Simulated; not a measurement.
Relaxed sheet of GeSe$_{2}$ (a trial structure of the 1T type):

```
CELL_PARAMETERS angstrom
3.58792 0.00000 0.00000
-1.79396 3.10723 0.00000
0.00000 0.00000 32.00000
ATOMIC_POSITIONS crystal
Ge 0.00000 0.00000 0.50000
Se 0.33333 0.66667 0.54749
Se 0.66667 0.33333 0.45251
```

Level of theory: DFT PBE+D3(BJ), scalar-relativistic, plane waves, PAW. Settings: cutoff 420 eV, Γ-centred mesh 12×12×1 on the computed 3-atom cell, Gaussian smearing of 0.10 eV; no spin polarisation. The sheet is isolated along c (Coulomb cut-off).

Atoms relax at each strain; stress is positive in compression. Unstrained: gap none (metal or semimetal), thickness 3.039 Å.

**Question.** How does it respond to biaxial strain of -4, -2, +2, +4, +7 %?

**Answer.**
```tsv
strain (%)	ΔE (meV/cell)	σxx (N/m)	σyy (N/m)	gap	thickness (Å)
-4	114.5	4.60	4.60	none (metal or semimetal)	3.118
-2	27.6	2.06	2.06	none (metal or semimetal)	3.080
+2	23.9	-1.71	-1.71	none (metal or semimetal)	3.001
+4	93.1	-3.12	-3.12	not resolved	2.964
+7	266.1	-4.66	-4.66	not resolved	2.903
```

Gaps are read on the k points sampled, so a band crossing between them can be missed.

Cost: 6 runs of about 15 core-minutes in all, on Intel Xeon Processor @ 2.50GHz (Skylake/Cascade Lake) (shared hosts).